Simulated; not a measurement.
# TiCdO3 (element-swapped structure): how the settings move a single-point run, part 2 of 2

How sensitive is a single-point run of TiCdO3 (element-swapped structure) to its settings? A reference run comes first, then four runs with altered input.

Reference level DFT PBE, plane waves, PAW, scalar-relativistic, no spin polarisation. Earlier steps stand in the parts before.

## 5. Variant: mp_grid.shift [0.5, 0.5, 0.5], lower_state_search off

Input file input.yaml:

```yaml
crystal:
  lattice:
    - [3.7922828, 0.0, 0.0]
    - [0.0, 3.7922828, 0.0]
    - [0.0, 0.0, 3.7922828]
  atoms:
    - { symbol: Cd, position: [0.0, 0.0, 0.0] }
    - { symbol: Ti, position: [0.5, 0.5, 0.5] }
    - { symbol: O, position: [0.5, 0.5, 0.0] }
    - { symbol: O, position: [0.5, 0.0, 0.5] }
    - { symbol: O, position: [0.0, 0.5, 0.5] }
  symmetry: { tolerance: 0.0003 }
kpoints:
  mp_grid: { grid: [5, 5, 5], shift: [0.5, 0.5, 0.5] }
magnetization:
  spin_polarized: false
scf:
  occupations: { method: methfessel_paxton, width: 0.2025 }
  lower_state_search: "off"
hamiltonian:
  pseudopotentials: { kind: paw }
  xc: pbe
basis:
  ecutwfc: 420
output:
  forces: true
  stress: true
  eigenvalues: true
```

On the command line:

```console
$ dft run input.yaml --threads 1 --pin off --max-ram 2560MiB --backend cpu --events-out ev --progress --plain --runs-dir out
```

Standard output:

```text
Warning: RAYON_NUM_THREADS=1 ignored (pool sized by the plan → 1); use --threads N
Engine: dft, aarch64-unknown-linux-gnu
Pseudopotentials: kind: paw
Pseudopotential: Cd, paw, valence charge 20, recommended cutoff 420 eV (normal), Cd.paw
Pseudopotential: Ti, paw, valence charge 12, recommended cutoff 420 eV (normal), Ti.paw
Pseudopotential: O, paw, valence charge 6, recommended cutoff 420 eV (normal), O.paw
Functional definition: PBE
  parameter kappa = 0.804
  parameter beta = 0.06672455060314922
  exchange = pbe_x(kappa = kappa, mu = beta*pi^2/3)
  correlation = pbe_c(beta = beta)
Crystal: 5 atoms, lattice volume = 54.538 Å³
Basis set: ecut = 420 eV, 1045 PW (Γ), exchange–correlation on 54×54×54 points (8 copies of the dense FFT grid, shifted against one another)
Bands: 30, of which v1, the nominal top of the filled ones, is band 25 counted from 1 (24 counted from 0)
Symmetry: 48 space group operations
Space group: Pm-3m (ITA 221), of the structure as read, at distance tolerance 1.1e-3 Å
k-points: 10 of 125
Non-local potential: Cd, projectors of the file, l = 0: 3, l = 1: 2, l = 2: 2, l = 3: 1
Non-local potential: Ti, projectors of the file, l = 0: 3, l = 1: 2, l = 2: 3, l = 3: 1
Non-local potential: O, projectors of the file, l = 0: 2, l = 1: 2, l = 2: 1
PAW form: soft (Blöchl's): semilocal exchange-correlation on the pseudo side does not see the compensation charge
PAW one-centre angular grid: Cd, 590 points (default); XC on 64 Gauss nodes
PAW one-centre angular grid: Ti, 590 points (default); XC on 64 Gauss nodes
PAW one-centre angular grid: O, 110 points (default); XC on 64 Gauss nodes
Initial density: superposition of atomic densities (neutral atoms: chi_scale 0, normalization atom), corrected by the library's trained network
Initial wavefunctions: pseudopotential atomic-orbital guess
Functional: x = pbe(κ = 0.804, μ = 0.2195149727645171), c = pbe(β = 0.06672455060314922)
SCF iter   1: F=—  HF=-12459.194569 eV  |F-HF|=—  |Δ(HF+E_count)|=         —  Δρ=4.52e-3  dr2=1.59e-2  ethr=1.77e-3  ⟨swp⟩=5.0  Hψ=959  notcnv=0
preconditioner: auto → Resta (q_TF=auto, 2.689 Å⁻¹)  ε∞=8.5  [insulator: Δε(μ)=1.223 eV  Ē_g=10.672 eV  σ=0.203 eV  W_gap=1.00  n_scr=18 (ndim 8)  ℏωp=29.3 eV  f_vac=0.000  D(μ)=-0.00/eV (n_scr^D=0)  ε∞_Penn≈8.5]
SCF iter   2: F=—  HF=-12459.192336 eV  |F-HF|=—  |Δ(HF+E_count)|=   2.23e-3  S|Δr|=    0.00e0  Δρ=2.00e-3  dr2=5.24e-3  ethr=3.17e-5  ⟨swp⟩=2.0  Hψ=419  notcnv=0
SCF iter   3: F=—  HF=-12459.190872 eV  |F-HF|=—  |Δ(HF+E_count)|=   1.46e-3  S|Δr|=    0.00e0  Δρ=6.66e-4  dr2=6.82e-4  ethr=1.05e-5  ⟨swp⟩=2.0  Hψ=340  notcnv=0
SCF iter   4: F=—  HF=-12459.190635 eV  |F-HF|=—  |Δ(HF+E_count)|=   2.37e-4  S|Δr|=    0.00e0  Δρ=1.51e-4  dr2=8.96e-6  ethr=1.36e-6  ⟨swp⟩=2.0  Hψ=396  notcnv=0
SCF iter   5: F=—  HF=-12459.190172 eV  |F-HF|=—  |Δ(HF+E_count)|=   4.63e-4  S|Δr|=    0.00e0  Δρ=4.20e-5  dr2=5.02e-7  ethr=1.79e-8  ⟨swp⟩=2.0  Hψ=531  notcnv=0
SCF iter   6: F=-12459.190172 eV  HF=-12459.190172 eV  |F-HF|=1.11e-8  |Δ(HF+E_count)|=   5.45e-8  S|Δr|=    0.00e0  Δρ=1.35e-5  dr2=4.62e-8  ethr=2.00e-10  ⟨swp⟩=6.8  Hψ=1198  notcnv=0
SCF 1 converged in 6 iterations: F = -12459.190172 eV  dr2 = 4.62e-8
SCF converged after 6 iterations
Stability not checked: this state was not tested for a lower state beside it, because cold or Methfessel-Paxton smearing, or corrected tetrahedra, fill the levels in a way that the test cannot read (fill_not_monotonic; see scf.lower_state_search)
Free energy (F): -12459.190172 eV
Harris-Foulkes:  -12459.190172 eV  (|F-HF|=1.11e-8)
Internal energy: -12459.190211 eV  (E = F + TS)
E sigma→0 (E₀):  -12459.190182 eV
Entropy (-TS):   0.000039 eV (0.008 meV/atom)
Fermi energy:    12.389228 eV
Step filling:    the computed levels leave a gap of 1.1411 eV = 5.6 smearing widths at the electron count; against every level under it full and every level over it empty, smearing changes F+E_penalty+E_count by +2.28e-3 meV and its σ→0 estimate by -7.43e-3 meV
--- Per-component energies (eV) ---
  E_band       = -519.832781
  E_kinetic    = 1309.836133
  E_local      = -4418.987826  (includes V_loc(G=0)·N_el)
  E_nonlocal   = 183.057256
  E_hartree    = 1927.242059
  E_xc         = -497.491001
  E_vxc        = -628.681013  (∫ρ·V_xc dr)
  E_paw        = -5606.050057  (= ΣΔE_a)
  E_vpaw       = -819.541831  (= ΣTr[D̂ρ^β])
  E_aug_tail   = 0.007522  (compensation charges beyond the density's cutoff)
  E_ewald      = -5356.804297
  E_smearing   = 0.000039  (= −TS)
  E_closure    = -0.000000  (closes the sum)
  Σ components = -12459.190172   (vs F -12459.190172, Δ=0.00e0)
--- Forces (eV/Å), atoms counted from 1 ---
  atom   1  Cd    -0.00000000    -0.00000000     0.00000000
  atom   2  Ti     0.00000000     0.00000000     0.00000000
  atom   3  O      0.00000000     0.00000000     0.00000000
  atom   4  O      0.00000000    -0.00000000    -0.00000000
  atom   5  O      0.00000000     0.00000000    -0.00000000
  max |Σ_I F_I| component: 9.85e-29 eV/Å
--- Stress (GPa, compression-positive) ---
       14.581078      -0.000000       0.000000
        0.000000      14.581078       0.000000
        0.000000       0.000000      14.581078
  P = ⅓ Tr σ = 14.5811 GPa (145.811 kbar)
--- Band table (eV; the first three rows and the last of 10) ---
  k-point 0: bands = ["-89.6266", "-50.7145", "-50.7145", "-50.7145", "-44.4243", "-20.7556", "-20.7550", "-20.7550", "-6.1120", "-4.9526", "-4.9526", "4.3656", "4.3656", "4.4249", "4.4543", "4.4543", "7.9030", "8.2369", "8.2369", "10.1526", "10.1526", "10.3530", "10.5767", "10.8658", "10.8658", "12.9601", "14.4137", "14.4137", "14.4639", "17.1836"]
  k-point 1: bands = ["-89.6266", "-50.7151", "-50.7145", "-50.7145", "-44.4232", "-20.8148", "-20.7528", "-20.7526", "-5.8169", "-4.9203", "-4.7458", "4.2091", "4.2858", "4.3470", "4.4198", "4.5151", "7.2301", "8.1176", "8.3593", "8.9533", "9.5821", "9.9645", "10.4933", "10.6767", "10.9518", "14.1960", "14.5724", "15.4115", "15.5821", "17.1785"]
  k-point 2: bands = ["-89.6266", "-50.7155", "-50.7145", "-50.7145", "-44.4225", "-20.8511", "-20.7512", "-20.7510", "-5.6573", "-4.9001", "-4.5715", "4.1486", "4.2185", "4.2477", "4.4284", "4.5723", "7.0591", "7.2265", "8.4259", "9.1613", "9.3310", "9.4243", "10.5330", "10.7065", "11.0113", "14.3684", "15.5583", "15.9972", "16.3085", "17.1702"]
  k-point 9: bands = ["-89.6266", "-50.7154", "-50.7154", "-50.7154", "-44.4188", "-20.8415", "-20.8415", "-20.8415", "-4.4622", "-4.4622", "-4.4622", "4.5862", "4.5862", "4.5862", "4.6180", "4.6180", "6.4370", "6.4370", "6.4370", "6.9684", "7.1665", "7.1665", "11.7375", "11.7375", "11.7375", "13.1539", "16.5279", "16.5279", "16.5279", "21.0593"]
```

Run time: 1 s. Hardware: 1 thread of Arm Neoverse V2, shared host; peak memory 0.3 GiB.

Changing the k-point mesh and search for lower states moves the energy by -2.8 meV/atom, and the gap on the mesh goes from 0.38 to 1.14 eV. A gap read on a mesh depends on which points the mesh holds, and a coarse mesh shifts the density too.

## 6. Changed: lower_state_search light

Input file input.yaml:

```yaml
crystal:
  lattice:
    - [3.7922828, 0.0, 0.0]
    - [0.0, 3.7922828, 0.0]
    - [0.0, 0.0, 3.7922828]
  atoms:
    - { symbol: Cd, position: [0.0, 0.0, 0.0] }
    - { symbol: Ti, position: [0.5, 0.5, 0.5] }
    - { symbol: O, position: [0.5, 0.5, 0.0] }
    - { symbol: O, position: [0.5, 0.0, 0.5] }
    - { symbol: O, position: [0.0, 0.5, 0.5] }
  symmetry: { tolerance: 0.0003 }
kpoints:
  mp_grid: { grid: [5, 5, 5], shift: [0, 0, 0] }
magnetization:
  spin_polarized: false
scf:
  occupations: { method: methfessel_paxton, width: 0.2025 }
  lower_state_search: light
hamiltonian:
  pseudopotentials: { kind: paw }
  xc: pbe
basis:
  ecutwfc: 420
output:
  forces: true
  stress: true
  eigenvalues: true
```

On the command line:

```console
$ dft run input.yaml --threads 1 --pin off --max-ram 2560MiB --backend cpu --events-out ev --progress --plain --runs-dir out
```

Standard output:

```text
Warning: RAYON_NUM_THREADS=1 ignored (pool sized by the plan → 1); use --threads N
[... 10 set-up lines as earlier in the session ...]
Crystal: 5 atoms, lattice volume = 54.538 Å³
Basis set: ecut = 420 eV, 1045 PW (Γ), exchange–correlation on 54×54×54 points (8 copies of the dense FFT grid, shifted against one another)
Bands: 30, of which v1, the nominal top of the filled ones, is band 25 counted from 1 (24 counted from 0)
[... 2 set-up lines as earlier in the session ...]
k-points: 10 of 125
[... 10 set-up lines as earlier in the session ...]
SCF iter   1: F=—  HF=-12459.180895 eV  |F-HF|=—  |Δ(HF+E_count)|=         —  Δρ=4.61e-3  dr2=1.67e-2  ethr=1.77e-3  ⟨swp⟩=5.0  Hψ=988  notcnv=0
preconditioner: auto → Resta (q_TF=auto, 2.689 Å⁻¹)  ε∞=8.6  [insulator: Δε(μ)=0.497 eV  Ē_g=10.669 eV  σ=0.203 eV  W_gap=0.99  n_scr=18 (ndim 8)  ℏωp=29.3 eV  f_vac=0.000  D(μ)=1.00/eV (n_scr^D=6)  ε∞_Penn≈8.6]
SCF iter   2: F=—  HF=-12459.178407 eV  |F-HF|=—  |Δ(HF+E_count)|=   2.49e-3  S|Δr|=    0.00e0  Δρ=1.99e-3  dr2=5.36e-3  ethr=3.34e-5  ⟨swp⟩=2.0  Hψ=434  notcnv=0
SCF iter   3: F=—  HF=-12459.176893 eV  |F-HF|=—  |Δ(HF+E_count)|=   1.51e-3  S|Δr|=    0.00e0  Δρ=7.09e-4  dr2=7.58e-4  ethr=1.07e-5  ⟨swp⟩=2.0  Hψ=346  notcnv=0
SCF iter   4: F=—  HF=-12459.176631 eV  |F-HF|=—  |Δ(HF+E_count)|=   2.61e-4  S|Δr|=    0.00e0  Δρ=1.51e-4  dr2=7.76e-6  ethr=1.52e-6  ⟨swp⟩=2.1  Hψ=404  notcnv=0
SCF iter   5: F=—  HF=-12459.176172 eV  |F-HF|=—  |Δ(HF+E_count)|=   4.60e-4  S|Δr|=    0.00e0  Δρ=4.66e-5  dr2=6.42e-7  ethr=1.55e-8  ⟨swp⟩=2.0  Hψ=538  notcnv=0
SCF iter   6: F=-12459.176172 eV  HF=-12459.176172 eV  |F-HF|=1.74e-8  |Δ(HF+E_count)|=   2.77e-8  S|Δr|=    0.00e0  Δρ=1.52e-5  dr2=6.00e-8  ethr=2.00e-10  ⟨swp⟩=7.5  Hψ=1224  notcnv=0
SCF 1 converged in 6 iterations: F = -12459.176172 eV  dr2 = 6.00e-8
SCF converged after 6 iterations
Stability not checked: this state was not tested for a lower state beside it, because cold or Methfessel-Paxton smearing, or corrected tetrahedra, fill the levels in a way that the test cannot read (fill_not_monotonic; see scf.lower_state_search)
Free energy (F): -12459.176172 eV
Harris-Foulkes:  -12459.176172 eV  (|F-HF|=1.74e-8)
Internal energy: -12459.182267 eV  (E = F + TS)
E sigma→0 (E₀):  -12459.177696 eV
Entropy (-TS):   0.006095 eV (1.219 meV/atom)
Fermi energy:    11.791223 eV
Step filling:    the computed levels leave a gap of 0.3785 eV = 1.9 smearing widths at the electron count; against every level under it full and every level over it empty, smearing changes F+E_penalty+E_count by +5.542 meV and its σ→0 estimate by +4.018 meV
--- Per-component energies (eV) ---
  E_band       = -519.851644
  E_kinetic    = 1309.838921
  E_local      = -4418.939720  (includes V_loc(G=0)·N_el)
  E_nonlocal   = 183.046329
  E_hartree    = 1927.202908
  E_xc         = -497.479977
  E_vxc        = -628.666793  (∫ρ·V_xc dr)
  E_paw        = -5606.053955  (= ΣΔE_a)
  E_vpaw       = -819.539015  (= ΣTr[D̂ρ^β])
  E_aug_tail   = 0.007525  (compensation charges beyond the density's cutoff)
  E_ewald      = -5356.804297
  E_smearing   = 0.006095  (= −TS)
  E_closure    = -0.000000  (closes the sum)
  Σ components = -12459.176172   (vs F -12459.176172, Δ=0.00e0)
--- Forces (eV/Å), atoms counted from 1 ---
  atom   1  Cd    -0.00000000    -0.00000000    -0.00000000
  atom   2  Ti    -0.00000000    -0.00000000    -0.00000000
  atom   3  O     -0.00000000    -0.00000000    -0.00000000
  atom   4  O      0.00000000    -0.00000000    -0.00000000
  atom   5  O      0.00000000     0.00000000    -0.00000000
  max |Σ_I F_I| component: 1.31e-29 eV/Å
--- Stress (GPa, compression-positive) ---
       14.565321       0.000000      -0.000000
        0.000000      14.565321       0.000000
       -0.000000       0.000000      14.565321
  P = ⅓ Tr σ = 14.5653 GPa (145.653 kbar)
--- Band table (eV; the first three rows and the last of 10) ---
  k-point 0: bands = ["-89.6314", "-50.7192", "-50.7192", "-50.7192", "-44.4287", "-20.7489", "-20.7489", "-20.7489", "-6.2665", "-5.0002", "-5.0002", "4.3946", "4.3946", "4.4766", "4.4766", "4.4766", "8.2251", "8.2251", "8.2251", "10.4717", "10.4717", "10.4717", "11.2084", "11.2084", "11.2084", "12.0212", "13.9859", "13.9859", "13.9859", "16.6520"]
  k-point 1: bands = ["-89.6314", "-50.7196", "-50.7192", "-50.7192", "-44.4280", "-20.7861", "-20.7474", "-20.7474", "-6.0808", "-4.9789", "-4.8851", "4.2987", "4.3774", "4.3774", "4.4555", "4.4833", "7.6758", "8.3883", "8.3883", "9.6467", "10.1328", "10.1328", "10.4765", "11.1031", "11.1031", "13.3192", "13.9783", "14.7454", "14.7454", "16.6524"]
  k-point 2: bands = ["-89.6314", "-50.7202", "-50.7191", "-50.7191", "-44.4269", "-20.8453", "-20.7450", "-20.7450", "-5.8060", "-4.9439", "-4.6393", "4.1463", "4.2310", "4.2310", "4.4940", "4.5573", "7.0953", "7.9203", "8.6661", "8.6661", "9.5725", "9.5725", "10.4863", "11.1676", "11.1676", "13.9660", "15.3229", "15.7724", "15.7724", "16.6528"]
  k-point 9: bands = ["-89.6313", "-50.7201", "-50.7201", "-50.7200", "-44.4232", "-20.8359", "-20.8356", "-20.8356", "-4.6498", "-4.5100", "-4.5100", "4.4272", "4.4581", "4.4581", "4.5757", "4.5757", "6.6097", "6.7857", "6.7857", "7.2905", "7.4013", "7.4013", "11.5923", "11.5923", "11.6060", "13.7239", "16.2698", "16.3590", "16.3590", "20.6522"]
```

It took 1 s on 1 thread of Arm Neoverse V2, shared host; peak memory 0.3 GiB.

The changed input (search for lower states) leaves the energy the same to the digits printed.

## 7. All runs together

This closing draws on all 2 parts.

```tsv
run	ending	energy change	pressure (GPa)	gap (eV)	force (eV/Å)	cycles	time
reference	converged	0	14.6	0.38	0.00	6	1 s
1: n_extra_bands 1	converged	0.0 meV/atom	14.6	0.38	0.00	7	1.3 s
2: symmetry.detect false, mp_grid.grid [3, 3, 3], tolerance left out	converged	+25.4 meV/atom	14.8	0.60	0.00	6	2 s
3: mp_grid.shift [0.5, 0.5, 0.5], lower_state_search off	converged	-2.8 meV/atom	14.6	1.14	0.00	6	1 s
4: lower_state_search light	converged	0.0 meV/atom	14.6	0.38	0.00	6	1 s
```

Times don't compare one to one where runs were asked for different outputs or read a saved state (see the inputs); cycles may leave out searches for a lower state.

Residual by cycle in the longest SCF loop of each run; runs are numbered as in the table. The quantity is the density residual dr2, in eV.

```tsv
cycle	reference	run 1	run 2	run 3	run 4
1	0.0167	0.0166	0.0311	0.0159	0.0167
2	0.00536	0.00481	0.00589	0.00524	0.00536
3	7.6e-4	0.00132	0.00107	6.8e-4	7.6e-4
4	7.8e-6	1.8e-4	2.5e-5	9.0e-6	7.8e-6
5	6.4e-7	4.7e-6	1.8e-6	5.0e-7	6.4e-7
6	6.0e-8	5.3e-7	6.4e-8	4.6e-8	6.0e-8
7	-	6.4e-8	-	-	-
```

**Reading.** Of the converged runs whose energies compare with the reference's, «symmetry.detect false, mp_grid.grid [3, 3, 3], tolerance left out» moves the energy most (+25.4 meV/atom). The structure is not at rest: the sound run finds 15 GPa, so these are no properties of the relaxed crystal. 

The reference is no final answer either: the structure is made up and not relaxed.
